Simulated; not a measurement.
input.yaml

```yaml
crystal:
  lattice:
    - [0.0, 3.0137355251, 3.0137355251]
    - [3.0137355251, 0.0, 3.0137355251]
    - [3.0137355251, 3.0137355251, 0.0]
  atoms:
    - { symbol: Al, position: [0.125, 0.125, 0.125] }
    - { symbol: Al, position: [0.875, 0.875, 0.875] }
hamiltonian:
  xc: r2scan
  pseudopotentials:
    kind: paw_fr
    paw:
      Al: "pseudopotentials/Al.paw"
basis:
  ecutwfc: 500
  fft_grid_basis: typed
kpoints:
  mp_grid: { grid: [9, 9, 9], shift: [0, 0, 0] }
magnetization:
  noncollinear: true
  spin_orbit: true
scf:
  occupations: { method: fermi_dirac, width: 0.1 }
output:
  write_density: true
  write_potential: true
  elf: true
  volumetric_format: npy
```

and its output:

```
Engine: dft, x86_64-unknown-linux-gnu
Pseudopotentials: kind: paw_fr
Pseudopotential: Al, paw_fr, valence charge 3, recommended cutoff 500 eV (meta_gga) 
Functional definition: r2SCAN
  parameter k0 = 0.174
  parameter k1 = 0.065
  parameter a1 = 4.9479
  exchange = r2scan_x(k0 = k0, k1 = k1, a1 = a1)
  correlation = r2scan_c
non-collinear run that drives no moment, with spin-orbit: no starting moment large enough to seed its density (crystal.atoms[].spin), no starting occupations that ask for one, no magnetisation constraint and no magnetic field, so the semilocal B_xc is pinned to zero
Crystal: 2 atoms, lattice volume = 54.745 Å³
Basis set: ecut = 500 eV, 1411 PW (Γ), exchange–correlation on 128×128×128 points (64 copies of the dense FFT grid, shifted against one another)
Bands: 14, of which v1, the nominal top of the filled ones, is band 6 counted from 1 (5 counted from 0)
Symmetry: 48 space group operations + 48 with time reversal
Magnetic group: BNS 227.129 (UNI 1631), of the structure as read, at distance tolerance 3.8e-5 Å
k-points: 35 of 729
Projection manifold: j_resolved (fully-relativistic pseudo-atomic orbitals)
Non-local potential: Al, projectors of the file, l = 0: 2, l = 1: 4, l = 2: 2
PAW form: soft (Blöchl's): semilocal exchange-correlation on the pseudo side does not see the compensation charge
PAW frozen core: Al, regenerated for the run's functional (the file was generated under x = pbe(κ = 0.804, μ = 0.2195149727645171), c = pbe(β = 0.06672455060314922))
PAW one-centre angular grid: Al, 302 points (default); XC on 224 Gauss nodes
Initial density: superposition of atomic densities (chi_scale 0.1, normalization cell)
Initial wavefunctions: pseudopotential atomic-orbital guess
Functional: x = r2scan, c = r2scan; τ floored in thin density (d = 2e-4 eV/Å³)
iter 1 solved again at ethr=2.23e-3 eV; its pass at ethr=3.10e-3 eV (dr2=1.34e-1 eV) is discarded
SCF iter   1: F=—  HF=-1078.865007 eV  |F-HF|=—  |Δ(HF+E_count)|=         —  Δρ=1.73e-2  dr2=1.34e-1  dr2_τ=1.10e-3  dr2_m=0.00e0 (ungated)  ethr=2.23e-3  |M|=0.00e0 ∫|m|=0.00e0 μB  |m|>n=0.0e0 m-floor=0.0e0 τ_xc=0.0e0  β_m=0.30  ⟨swp⟩=1.2  Hψ=2265  notcnv=0
SCF iter   2: F=—  HF=-1078.895163 eV  |F-HF|=—  |Δ(HF+E_count)|=   3.02e-2  Δρ=1.36e-2  dr2=8.36e-2  dr2_τ=1.11e-4  dr2_m=0.00e0 (ungated)  ethr=2.23e-3  |M|=0.00e0 ∫|m|=0.00e0 μB  |m|>n=0.0e0 m-floor=0.0e0 τ_xc=0.0e0  β_m=0.63  ⟨swp⟩=1.7  Hψ=269  notcnv=0
SCF iter   3: F=—  HF=-1078.916506 eV  |F-HF|=—  |Δ(HF+E_count)|=   2.13e-2  Δρ=1.17e-3  dr2=1.22e-3  dr2_τ=5.56e-7  dr2_m=0.00e0 (ungated)  ethr=1.39e-3  |M|=0.00e0 ∫|m|=0.00e0 μB  |m|>n=0.0e0 m-floor=0.0e0 τ_xc=0.0e0  β_m=0.73  ⟨swp⟩=3.0  Hψ=480  notcnv=0  defer=2
SCF iter   4: F=—  HF=-1078.916737 eV  |F-HF|=—  |Δ(HF+E_count)|=   2.31e-4  Δρ=1.49e-4  dr2=1.49e-5  dr2_τ=6.16e-8  dr2_m=0.00e0 (ungated)  ethr=2.04e-5  |M|=0.00e0 ∫|m|=0.00e0 μB  |m|>n=0.0e0 m-floor=0.0e0 τ_xc=0.0e0  β_m=0.80  ⟨swp⟩=1.9  Hψ=310  notcnv=0  defer=2
SCF iter   5: F=—  HF=-1078.916780 eV  |F-HF|=—  |Δ(HF+E_count)|=   4.31e-5  Δρ=2.33e-5  dr2=1.89e-7  dr2_τ=6.03e-10  dr2_m=0.00e0 (ungated)  ethr=2.48e-7  |M|=0.00e0 ∫|m|=0.00e0 μB  |m|>n=0.0e0 m-floor=0.0e0 τ_xc=0.0e0  β_m=0.90  ⟨swp⟩=2.1  Hψ=349  notcnv=0  defer=2
SCF iter   6: F=-1078.916781 eV  HF=-1078.916781 eV  |F-HF|=6.96e-10  |Δ(HF+E_count)|=   7.85e-7  Δρ=2.37e-6  dr2=3.59e-9  dr2_τ=2.95e-12  dr2_m=0.00e0 (ungated)  ethr=1.67e-9  |M|=0.00e0 ∫|m|=0.00e0 μB  |m|>n=0.0e0 m-floor=0.0e0 τ_xc=0.0e0  ⟨swp⟩=4.2  Hψ=1094  notcnv=0
SCF 1 converged in 6 iterations: F = -1078.916781 eV  dr2 = 3.59e-9
SCF converged after 6 iterations
Magnetization: |M| = 0.0000 μB,  M = (+0.0000, +0.0000, +0.0000) μB
Absolute magnetization: 0.0000 μB (∫|m|)
  site 0: m = (+0.0000, +0.0000, +0.0000) μB, |m| = 0.0000 μB  (R = 1.08 Å)
  site 1: m = (+0.0000, +0.0000, +0.0000) μB, |m| = 0.0000 μB  (R = 1.08 Å)
Free energy (F): -1078.916781 eV
Harris-Foulkes:  -1078.916781 eV  (|F-HF|=6.96e-10)
Internal energy: -1078.869146 eV  (E = F + TS)
E sigma→0 (E₀):  -1078.892964 eV
Entropy (-TS):   -0.047634 eV (-23.817 meV/atom)
Fermi energy:    2.757858 eV
--- Per-component energies (eV) ---
  E_band       = -3.256740
  E_kinetic    = 40.284095
  E_local      = -14.122709  (includes V_loc(G=0)·N_el)
  E_nonlocal   = 21.262580
  E_hartree    = 5.404390
  E_xc         = -69.617817
  E_vxc        = -56.607708  (∫ρ·V_xc dr)
  E_paw        = -946.137970  (= ΣΔE_a)
  E_vpaw       = -7.063304  (= ΣTr[D̂ρ^β])
  E_aug_tail   = -0.000001  (compensation charges beyond the density's cutoff)
  E_vtau       = 2.181324  (kinetic-family band-sum trace: ∫τ·v_τ [+ j·A + Jᵃ·Aᵃ] dr)
  E_ewald      = -115.821683
  E_core_change = -0.120032  (= ΣΔE_core)
  E_smearing   = -0.047634  (= −TS)
  E_closure    = -0.000000  (closes the sum)
  Σ components = -1078.916781   (vs F -1078.916781, Δ=0.00e0)
--- Band table (eV; the first three rows and the last of 35) ---
  k-point 0: bands = ["-5.5586", "-5.5586", "4.9826", "4.9826", "5.0124", "5.0124", "5.0124", "5.0124", "6.9344", "6.9344", "6.9549", "6.9549", "6.9549", "6.9549"]
  k-point 1: bands = ["-5.4135", "-5.4135", "3.8042", "3.8042", "4.7544", "4.7544", "4.7738", "4.7738", "7.1254", "7.1254", "7.2834", "7.2834", "7.2974", "7.2974"]
  k-point 2: bands = ["-4.9853", "-4.9853", "1.9447", "1.9447", "4.3571", "4.3571", "4.3765", "4.3765", "6.8914", "6.8914", "7.7237", "7.7237", "7.7366", "7.7366"]
  k-point 34: bands = ["-2.1651", "-2.1651", "-1.1229", "-1.1229", "1.1004", "1.1004", "1.6932", "1.6932", "7.9756", "7.9756", "8.0171", "8.0171", "8.8788", "8.8788"]
```

Command:

```sh
dft run input.yaml --threads 1 --pin off --max-ram 3584MiB --backend cpu --events-out ev --progress --plain --runs-dir out
```

On 1 thread of Intel(R) Xeon(R) Platinum 8259CL CPU @ 2.50GHz (Skylake/Cascade Lake) (shared host) this took about 20 s of wall time and 20 s of CPU time.
